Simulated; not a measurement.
Level: PBE, no spin polarisation; 420 eV; 4×6×4 (shifted by 0.5, 0, 0 steps) mesh; fermi-dirac occupations (width 0.1087 eV); the program, fixed geometry.

Computed maps in the lattice plane spanned by a (left to right, 4.80 Å, 15 points from zero) and c (bottom to top, 4.80 Å, 15 points from zero), 98° apart, at height 0.956 along b. The fields are smooth PAW ones with compensation charges, not the true ones near nuclei.

Valence density. Digits on a logarithmic scale: 0 up to 0.03 e/Å³, each further digit a factor of 1.6, 9 from 1.3 e/Å³ up:
```
999645566665699
987544556655579
654444455555556
554444567655455
555445799975555
665557999996556
666558999997556
666558999996556
665557999975456
555556788654455
665555555544445
898654555544457
999755556555579
999855566665699
999855667665799
```

Q: The cell is ZrB$_{2}$. Which atoms lie within 0.2 Å of this plane, and where (fractions of a and c)?

A: Zr at (0.02, 0.03), Zr at (0.52, 0.52). The whole cell:
```yaml
crystal:
  lattice:
    - [1.61007, 2.71775, -3.61588]
    - [-1.66457, 2.72534, -0.01855]
    - [1.65062, 2.69342, 3.61516]
  atoms:
    - { symbol: Zr, position: [0.01772, 0.95644, 0.02709] }
    - { symbol: Zr, position: [0.51638, 0.96066, 0.51670] }
    - { symbol: B, position: [0.42407, 0.36099, 0.89869] }
    - { symbol: B, position: [0.90216, 0.35639, 0.40986] }
    - { symbol: B, position: [0.10277, 0.62164, 0.58979] }
    - { symbol: B, position: [0.61838, 0.63181, 0.08685] }
```

Origin: a known structure type with other elements, at an estimated volume, so it need not be a known compound. Caveats: the k mesh is coarse if the cell is a metal; atoms or cell far from equilibrium.

The run behind this (6 atoms in its input) needed 11 s of wall time on one thread (processor not recorded). The program was a development build.
